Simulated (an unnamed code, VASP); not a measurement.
## Y in VASP and in the unnamed code

```
Y
1.0
    -1.88602    1.88602    1.88602
     1.88602   -1.88602    1.88602
     1.88602    1.88602   -1.88602
Y
1
Direct
  0.00000 0.00000 0.00000
```

The cell was built by a generator and needn't be a form met in nature.

Alike in both runs: task relaxation of cell and atoms; functional r2SCAN; k mesh 7 × 7 × 7; no spin polarisation.

|  | VASP | unnamed code |
| --- | --- | --- |
| version | VASP 6.6.1 | unnamed code |
| potentials or method | VASP PAW PBE potentials, release 64 (Y_sv) | PAW plane waves |
| plane-wave cutoff (eV) | 600 | 500 |
| occupations | fermi-dirac, width 0.1 eV | fermi-dirac |
| valence electrons in the cell | 11 | 11 |

The unnamed code gave:

| Item | Value |
| --- | --- |
| gap on the k mesh at the Fermi level, each at its own relaxed structure (eV) | none |
| relaxed volume (Å³/atom) | 33.65 |
| relaxed cell length with the largest relative difference (Å) | 3.523 |
| energy change over the relaxation (meV/atom) | -223 |

Q: Estimate VASP's values.

A: gap on the k mesh at the Fermi level, each at its own relaxed structure (eV): none; relaxed volume (Å³/atom): 33.68; relaxed cell length with the largest relative difference (Å): 3.524; energy change over the relaxation (meV/atom): -228.

A gap of «none» marks a metal or a gap that the smearing closes.

Caveats: the volume moved by over 15 %; the PAW data sets were made with another functional, which shifts forces and pressure a little (VASP).

How long it took:

|  | VASP | unnamed code |
| --- | --- | --- |
| wall time | not given | 7.7 s |
| run on | 1 core | 1 thread |
| processor | Intel Xeon Platinum 8488C (Sapphire Rapids) | Arm Neoverse V2 |
| launch command | `mpirun -np 1 vasp_std > vasp.out` | `dft run input.yaml --threads 1 --pin off --max-ram 2560MiB --backend cpu --events-out ev --progress --plain --runs-dir out` |

Each time is that of a single run on a shared host, so it is rough. The unnamed code's time covers its whole relaxation, of 7 steps. The unnamed code was a development build.
